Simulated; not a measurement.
The elements of this relaxed trial crystal are hidden behind letters.

```
lattice vectors (Å)
  -2.6418    2.6418    2.7702
   2.6418   -2.6418    2.7702
   2.6418    2.6418   -2.7702
fractional positions
X 0.6747 0.8195 0.4942
X 0.3253 0.1805 0.5058
X 0.8195 0.3253 0.1448
X 0.1805 0.6747 0.8552
Z 0.5000 0.5000 0.0000
```

All numbers below come from DFT PBE, scalar-relativistic, plane waves, PAW. Cutoff 420 eV, Γ-centred 10×10×10 mesh (5-atom cell), Gaussian smearing of 0.10 eV, no spin polarisation.

| Property | Result |
| --- | --- |
| Space group | I4/m (No. 87) |
| Conventional cell | a = 5.284 Å, c = 5.540 Å |
| Volume per atom | 15.47 Å³ |
| Density | 2.62 g/cm³ |
| Formation energy | +0.03 eV/atom |
| Gap on the 10×10×10 mesh of the 5-atom cell | 0 eV (a metal) |

Energies are uncorrected and count from the elements' standard states at the same level.

**Question.** X is a p-block element of period 3 and Z is a p-block element of period 2. Which elements are they?

**Answer.** X = Al, Z = N, so the formula is Al4N. Density times volume gives a mean mass of 2.62 × 15.47/1.6605 = 24.4 u per atom, and this set has 24.4 u. Among the elements that the hints allow, noble gases aside, only these give it. Al is surrounded by 1 N at 1.92 Å and 5 Al at 2.65–2.78 Å; around N lie 4 Al at 1.92 Å.

A structure relaxed within its symmetry needn't be a true minimum.

Wall times with 5 atoms in the input, where recorded: PBE single point (3 runs), 6.9 to 16 s each; PBE cell relaxation (2 runs), 3.4 to 4 min each. They ran on one thread of Intel Xeon at 2.5 GHz (Skylake/Cascade Lake). This isn't a like-for-like benchmark. The hosts were shared, so the times are rough. The program was a development build.
